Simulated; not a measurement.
The system is TiAs.

```
Ti As
1.0
     3.58633    0.00000    0.00000
     0.00000    3.58633    0.00000
     0.00000    0.00000    2.80932
Ti As
1 1
Cartesian
  0.0000 0.0000 0.0000
  1.7932 1.7932 0.0000
```

The cell was built by a generator and needn't be a form met in nature.

Program: an electronic-structure code. Alike in all runs: potentials or basis built-in PAW; cell as given; cutoff (eV) 420.

**Question.** Order these runs on this cell by their pressure, lowest first.
A. level PBEsol; spin SOC, no magnetisation; k mesh 6 × 6 × 7; smearing fermi-dirac 0.05 eV; points for each segment of the path 14
B. level PBE; spin off; k mesh 8 × 8 × 9; smearing gaussian 0.014 eV
C. level RPBE; spin off; k mesh 8 × 8 × 9; smearing fermi-dirac 0.05 eV; points for each segment of the path 14
D. level BLYP; spin off; k mesh 8 × 8 × 9; smearing fermi-dirac 0.05 eV; points for each segment of the path 14

**Answer.** A (0.2 GPa), B (4.9 GPa), C (7.6 GPa), D (10.5 GPa).

Caveats: the PAW data sets come from PBE, with cores solved anew for the run's functional, which leaves a small shift of forces and pressure (some runs).

Wall-clock times with 2 atoms in the input: PBE single point, 1.1 s; RPBE band structure, 2 s; BLYP band structure, 2.2 s; PBEsol band structure with spin-orbit coupling, 15 s. They ran on 2 threads of Arm Neoverse V2. Each time covers all that its run computed. The hosts were shared, and the program was a development build.
